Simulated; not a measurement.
# BeF$_{2}$ (P1) at 2 levels of theory

One geometry, relaxed with PBE; plane waves with PAW potentials, scalar-relativistic. No spin polarisation. Gaps are the least over mesh and band path; pressure is positive in compression.

Space group P1 (No. 1). a = 4.857 Å, b = 4.868 Å, c = 8.103 Å, α = 91.29°, β = 91.09°, γ = 119.07°
```json
{"atom": "Be", "site": "1a", "symmetry": "1", "x": "0.3136", "y": "0.6502", "z": "0.0627"}
{"atom": "Be", "site": "1a", "symmetry": "1", "x": "0.6885", "y": "0.3515", "z": "0.5628"}
{"atom": "Be", "site": "1a", "symmetry": "1", "x": "0.3521", "y": "0.6842", "z": "0.4375"}
{"atom": "Be", "site": "1a", "symmetry": "1", "x": "0.6463", "y": "0.3138", "z": "0.9370"}
{"atom": "F", "site": "1a", "symmetry": "1", "x": "0.2852", "y": "0.7073", "z": "0.2506"}
{"atom": "F", "site": "1a", "symmetry": "1", "x": "0.9886", "y": "0.3896", "z": "0.9882"}
{"atom": "F", "site": "1a", "symmetry": "1", "x": "0.4131", "y": "0.9620", "z": "0.9710"}
{"atom": "F", "site": "1a", "symmetry": "1", "x": "0.5615", "y": "0.5367", "z": "0.0398"}
{"atom": "F", "site": "1a", "symmetry": "1", "x": "0.4713", "y": "0.4406", "z": "0.4580"}
{"atom": "F", "site": "1a", "symmetry": "1", "x": "0.6135", "y": "0.0110", "z": "0.5092"}
{"atom": "F", "site": "1a", "symmetry": "1", "x": "0.0435", "y": "0.5836", "z": "0.5337"}
{"atom": "F", "site": "1a", "symmetry": "1", "x": "0.6229", "y": "0.3695", "z": "0.7495"}
```

```json
{"level": "PBE", "cutoff (eV)": "420", "k mesh": "6×6×4", "gap (eV)": "8.02", "pressure (GPa)": "0.0"}
```

Task: What comes out on the same cell with r2SCAN?

Result:
```
 level  cutoff (eV)  k mesh  gap (eV)  pressure (GPa)
r2SCAN          500   6×6×4      8.85            -2.6
```

The cell was found from a structure generator's guess, not taken from experiment.

Wall times with 12 atoms in the input, where recorded: PBE single point, 77 s; PBE cell relaxation, 1.9 min. They ran on 4 threads of Intel Xeon Platinum 8259CL (Skylake/Cascade Lake). Launch command: `dft run input.yaml --threads 4 --pin off --max-ram 8192MiB --backend cpu --events-out ev --progress --plain --runs-dir out`. This isn't a like-for-like benchmark. The hosts were shared with other jobs. The program was a development build.
